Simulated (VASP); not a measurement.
Here is a VASP 6.6.1 calculation.

INCAR

```
SYSTEM = CsI4
PREC = Accurate
ENCUT = 520
EDIFF = 1E-7
ISMEAR = 0
SIGMA = 0.1
LREAL = .False.
LASPH = .True.
NELM = 80
ALGO = Normal
ISIF = 2
LWAVE = .False.
LCHARG = .True.
GGA = PE
LELF = .True.
LVHAR = .True.
NBANDS = 26
```

The input KPOINTS:

```
regular mesh
0
Gamma
  6 6 6
  0 0 0
```

File POSCAR:

```
CsI4
1.0
    0.0000000000      5.0969391112      5.0969391112
    5.0969391112      0.0000000000      5.0969391112
    5.0969391112      5.0969391112      0.0000000000
Cs I
1 4
Direct
    0.2500000000      0.2500000000      0.2500000000
    0.8747840435      0.3756478695      0.8747840435
    0.8747840435      0.8747840435      0.8747840435
    0.3756478695      0.8747840435      0.8747840435
    0.8747840435      0.8747840435      0.3756478695
```

Potentials or basis: VASP PAW PBE potentials, release 64 (Cs_sv, I).

The run is started by

```sh
$ cat potpaw_PBE.64/Cs_sv/POTCAR potpaw_PBE.64/I/POTCAR > POTCAR
$ mpirun -np 1 vasp_std > vasp.out
```

**Question.** Predict the band gap on the k mesh.

**Answer.** None (metal or under the smearing width).

**Question.** Predict the largest force.

**Answer.** 0.013 eV/Å.

Forces on the atoms (eV/Å):
```
Cs   0.000  0.000  0.000
I   -0.007  0.007 -0.007
I    0.007  0.007  0.007
I    0.007 -0.007 -0.007
I   -0.007 -0.007  0.007
```

Caveat: an odd number of electrons without spin polarisation forces a metal; a magnetic or distorted state may lie lower. The run has no spin-orbit coupling, so splittings on Cs, I are missing.

The PBE single point behind this (5 atoms in its input) took 1.7 min of wall time on one MPI rank of AMD EPYC 9R45 (Zen 5). The host was shared with other jobs, which can slow a run.
